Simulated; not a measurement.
## Se started on a N site next to Se started on a N site in wurtzite GaN, 96 atoms, charge +1

All numbers come from an electronic-structure code (PAW, plane waves, no spin–orbit coupling) at the single k point (¼, ¼, ¼) without its symmetry partners. The atoms were relaxed with PBEsol in a fixed cell; other functionals are single points on those atoms unless said otherwise. The valence top and gap of the host come from its small cell on a dense mesh, with the band extrema sought between the mesh points, lined up by the mean potential, PBEsol gap 1.87 eV, r²SCAN gap 2.35 eV. The charge correction uses an assumed dielectric constant of 9.5.

Cell: a = 9.548 Å, b = 11.025 Å, c = 10.371 Å, α = 90.00°, β = 90.00°, γ = 90.00°.

Nearest atoms after relaxation, from the placed atom (for vacancies from the middle of the vacant sites): Ga at 2.32 Å, Ga at 2.32 Å, Ga at 2.32 Å, Ga at 2.34 Å, Ga at 3.13 Å, N at 3.22 Å, N at 3.22 Å, N at 3.24 Å.

Chemical potentials μ are those of reference phases of the elements at zero temperature by the same functional (the usual solids, diamond for C, grey Sn, and the molecules H2, N2, O2, F2, Cl2, Br2 and S8).

```tsv
functional	E(defect) − E(host) − Σ nμ + q·E_VBM (eV)	monopole (eV)	alignment (eV)	formation energy at E_F = VBM (eV)	moment (μB)	wall time, shared host
PBEsol	4.17	0.21	0.27	4.65	0.0	9.8 s on NVIDIA GB200 (relaxation)
r²SCAN	4.45	0.21	0.27	4.93	0.8	7.7 s on NVIDIA GB200
```

r²SCAN one-electron levels near the gap (the ten most localised at most), from the host's valence top, not corrected for the charge's images:

| level (eV) | spin | filling | atoms sharing it | element of the atom with most weight |
| --- | --- | --- | --- | --- |
| -0.29 | down | 1.00 | 55.0 | spread |
| -0.10 | up | 1.00 | 62.6 | spread |
| -0.08 | down | 1.00 | 62.7 | spread |
| 0.01 | up | 1.00 | 62.9 | spread |
| 0.02 | down | 1.00 | 62.9 | spread |

The charge may sit partly in a band of the host, at the cell's one k point and not at the band edge; then the formation energy is too high and the charge correction doesn't apply as it stands.

All elements are taken at their own reference at once; growth conditions shift these energies, within the limits that competing phases set.

One k point and a cell of this size can leave errors of several tenths of an eV in such numbers.
